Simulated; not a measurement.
Input

```yaml
crystal:
  lattice:
    - [2.7774629407, 0.0, 0.0]
    - [-1.3887314704, 2.4053534647, 0.0]
    - [0.0, 0.0, 4.9482337544]
  atoms:
    - { symbol: W, position: [0.3333333333, 0.6666666667, 0.25] }
    - { symbol: W, position: [0.6666666667, 0.3333333333, 0.75] }
hamiltonian:
  xc: pbe
  pseudopotentials:
    kind: paw_fr
    paw:
      W: "pseudopotentials/W.paw"
basis:
  ecutwfc: 420
  fft_grid_basis: typed
kpoints:
  mp_grid: { grid: [13, 13, 7], shift: [0, 0, 0] }
magnetization:
  noncollinear: true
  spin_orbit: true
scf:
  occupations: { method: fermi_dirac, width: 0.1 }
```

Output

```
Engine: dft, x86_64-unknown-linux-gnu
Pseudopotentials: kind: paw_fr
Pseudopotential: W, paw_fr, valence charge 14, recommended cutoff 420 eV (normal) 
Functional definition: PBE
  parameter kappa = 0.804
  parameter beta = 0.06672455060314922
  exchange = pbe_x(kappa = kappa, mu = beta*pi^2/3)
  correlation = pbe_c(beta = beta)
non-collinear run that drives no moment, with spin-orbit: no starting moment large enough to seed its density (crystal.atoms[].spin), no starting occupations that ask for one, no magnetisation constraint and no magnetic field, so the semilocal B_xc is pinned to zero
Crystal: 2 atoms, lattice volume = 33.058 Å³
Basis set: ecut = 420 eV, 665 PW (Γ)
Bands: 36, of which v1, the nominal top of the filled ones, is band 28 counted from 1 (27 counted from 0)
Symmetry: 24 space group operations + 24 with time reversal
Magnetic group: BNS 194.264 (UNI 1494), of the structure as read, at distance tolerance 3.2e-5 Å
k-points: 84 of 1183
Projection manifold: j_resolved (fully-relativistic pseudo-atomic orbitals)
Non-local potential: W, projectors of the file, l = 0: 3, l = 1: 4, l = 2: 4, l = 3: 2
PAW form: soft (Blöchl's): semilocal exchange-correlation on the pseudo side does not see the compensation charge
PAW one-centre angular grid: W, 590 points (default); XC on 64 Gauss nodes
Initial density: superposition of atomic densities (chi_scale 0.1, normalization cell)
Initial wavefunctions: pseudopotential atomic-orbital guess
Functional: x = pbe(κ = 0.804, μ = 0.2195149727645171), c = pbe(β = 0.06672455060314922)
SCF iter   1: F=—  HF=-20818.403878 eV  |F-HF|=—  |Δ(HF+E_count)|=         —  Δρ=5.73e-2  dr2=9.74e-1  dr2_m=0.00e0 (ungated)  ethr=3.10e-3  |M|=0.00e0 ∫|m|=0.00e0 μB  |m|>n=0.0e0 m-floor=0.0e0 τ_xc=0.0e0  β_m=0.30  ⟨swp⟩=5.3  Hψ=7081  notcnv=0  defer=2
spin=Noncollinear: Kerker preconditioning applied to the charge; magnetization (m_x, m_y, m_z) channels mix plain (no charge-response kernel on spin).
SCF iter   2: F=—  HF=-20818.236612 eV  |F-HF|=—  |Δ(HF+E_count)|=   1.67e-1  Δρ=4.32e-2  dr2=5.39e-1  dr2_m=0.00e0 (ungated)  ethr=3.10e-3  |M|=0.00e0 ∫|m|=0.00e0 μB  |m|>n=0.0e0 m-floor=0.0e0 τ_xc=0.0e0  β_m=0.65  ⟨swp⟩=2.0  Hψ=2080  notcnv=0  defer=36
SCF iter   3: F=—  HF=-20818.060983 eV  |F-HF|=—  |Δ(HF+E_count)|=   1.76e-1  Δρ=3.94e-3  dr2=2.23e-3  dr2_m=0.00e0 (ungated)  ethr=1.92e-3  |M|=0.00e0 ∫|m|=0.00e0 μB  |m|>n=0.0e0 m-floor=0.0e0 τ_xc=0.0e0  β_m=0.82  ⟨swp⟩=2.5  Hψ=2672  notcnv=0  defer=36
SCF iter   4: F=—  HF=-20818.061083 eV  |F-HF|=—  |Δ(HF+E_count)|=   9.99e-5  Δρ=9.12e-4  dr2=1.87e-4  dr2_m=0.00e0 (ungated)  ethr=7.97e-6  |M|=0.00e0 ∫|m|=0.00e0 μB  |m|>n=0.0e0 m-floor=0.0e0 τ_xc=0.0e0  β_m=0.91  ⟨swp⟩=2.0  Hψ=2826  notcnv=0  defer=36
SCF iter   5: F=—  HF=-20818.061070 eV  |F-HF|=—  |Δ(HF+E_count)|=   1.35e-5  Δρ=1.18e-4  dr2=2.47e-6  dr2_m=0.00e0 (ungated)  ethr=6.70e-7  |M|=0.00e0 ∫|m|=0.00e0 μB  |m|>n=0.0e0 m-floor=0.0e0 τ_xc=0.0e0  β_m=0.96  ⟨swp⟩=2.3  Hψ=2077  notcnv=0  defer=36
SCF iter   6: F=—  HF=-20818.061069 eV  |F-HF|=—  |Δ(HF+E_count)|=   4.37e-7  Δρ=1.46e-5  dr2=4.11e-8  dr2_m=0.00e0 (ungated)  ethr=3.57e-10  |M|=0.00e0 ∫|m|=0.00e0 μB  |m|>n=0.0e0 m-floor=0.0e0 τ_xc=0.0e0  β_m=0.98  ⟨swp⟩=3.1  Hψ=3832  notcnv=0
SCF iter   7: F=-20818.061069 eV  HF=-20818.061069 eV  |F-HF|=9.90e-10  |Δ(HF+E_count)|=  2.73e-10  Δρ=2.33e-6  dr2=1.64e-9  dr2_m=0.00e0 (ungated)  ethr=1.47e-10  |M|=0.00e0 ∫|m|=0.00e0 μB  |m|>n=0.0e0 m-floor=0.0e0 τ_xc=0.0e0  ⟨swp⟩=1.0  Hψ=4027  notcnv=0
SCF 1 converged in 7 iterations: F = -20818.061069 eV  dr2 = 1.64e-9
SCF converged after 7 iterations
Magnetization: |M| = 0.0000 μB,  M = (+0.0000, +0.0000, +0.0000) μB
Absolute magnetization: 0.0000 μB (∫|m|)
  site 0: m = (+0.0000, +0.0000, +0.0000) μB, |m| = 0.0000 μB  (R = 1.15 Å)
  site 1: m = (+0.0000, +0.0000, +0.0000) μB, |m| = 0.0000 μB  (R = 1.15 Å)
Free energy (F): -20818.061069 eV
Harris-Foulkes:  -20818.061069 eV  (|F-HF|=9.90e-10)
Internal energy: -20818.002867 eV  (E = F + TS)
E sigma→0 (E₀):  -20818.031968 eV
Entropy (-TS):   -0.058202 eV (-29.101 meV/atom)
Fermi energy:    21.245396 eV
--- Per-component energies (eV) ---
  E_band       = -194.599631
  E_kinetic    = 897.785513
  E_local      = -1264.950872  (includes V_loc(G=0)·N_el)
  E_nonlocal   = -7.698377
  E_hartree    = 451.854776
  E_xc         = -532.209167
  E_vxc        = -475.985130  (∫ρ·V_xc dr)
  E_paw        = -17166.437606  (= ΣΔE_a)
  E_vpaw       = -247.458701  (= ΣTr[D̂ρ^β])
  E_aug_tail   = -0.000122  (compensation charges beyond the density's cutoff)
  E_ewald      = -3196.347012
  E_smearing   = -0.058202  (= −TS)
  E_closure    = 0.000000  (closes the sum)
  Σ components = -20818.061069   (vs F -20818.061069, Δ=0.00e0)
```

Launched by

```sh
dft run input.yaml --threads 1 --pin off --max-ram 3584MiB --backend cpu --events-out ev --progress --plain --runs-dir out
```

On 1 thread of Intel(R) Xeon(R) Platinum 8259CL CPU @ 2.50GHz (Skylake/Cascade Lake) (shared host) this took about 16 s of wall time and 16 s of CPU time.
